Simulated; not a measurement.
The guess for NiGe was made by a generator: species swapped into a database cell of CrSb (P6_3/mmc, No. 194), with Ni on the Cr sites and Ge on the Sb sites. The dimensions are guesses.

```
Ni Ge
1.0
     3.65150    0.00000    0.00000
    -1.82575    3.16229    0.00000
     0.00000    0.00000    4.83548
Ni Ge
2 2
Cartesian
  0.0000 0.0000 0.0000
  0.0000 0.0000 2.4177
  0.0000 2.1082 1.2089
  1.8257 1.0541 3.6266
```

These are results of DFT PBE, scalar-relativistic, plane waves, PAW, not measurements. Cutoff 420 eV, Gaussian smearing, Γ-centred meshes. Cell and atoms relax first on a coarse mesh, the cell is then made exact in the group found at 0.06 to 0.08 Å, and last on a converged mesh; the steps can't lower the symmetry of their start. Collinear spin, starting moments Ni 2.0 (×2) μB; the moments died out early, so the last step has no spin.

A guess keeps its type if space group and coordination stay and the shape of the cell changes little (axis ratios within about 15 %, angles within 6°); the volume may change.

Question: Does this structure survive the relaxation?

Answer: It keeps its type. The symmetry stays P6_3/mmc (No. 194). The end has the nickel arsenide type. The volume per atom grows by 1.9 %, from 14.0 to 14.2 Å³. The shortest distance goes from 2.42 Å (Ni–Ni) to 2.44 Å (Ni–Ge). The ratio c/a of the conventional cell changes by a factor of 1.02. Counting neighbours within 15 % of an atom's shortest distance, the start has Ge 6, Ni 8 and the end Ge 6, Ni 8.

The last run used a 12×12×8 mesh (in the run's order of axes) for its 4-atom cell and Gaussian smearing of 0.10 eV. Trial moments died out on the coarse mesh, so the last step has no spin; another magnetic start might hold. A later test with randomly moved atoms came back to the same energy, though modes that don't fit the test's cell weren't probed.

Of two of the runs behind this (PBE cell relaxation; inputs of 4 atoms), the shorter needed 29 s of wall time and the longer 53 s, on one thread of Arm Neoverse V1. Launch command: `dft run input.yaml --threads 1 --pin off --max-ram 2560MiB --backend cpu --events-out ev --progress --plain --runs-dir out`. The hosts were shared, and the program was a development build.
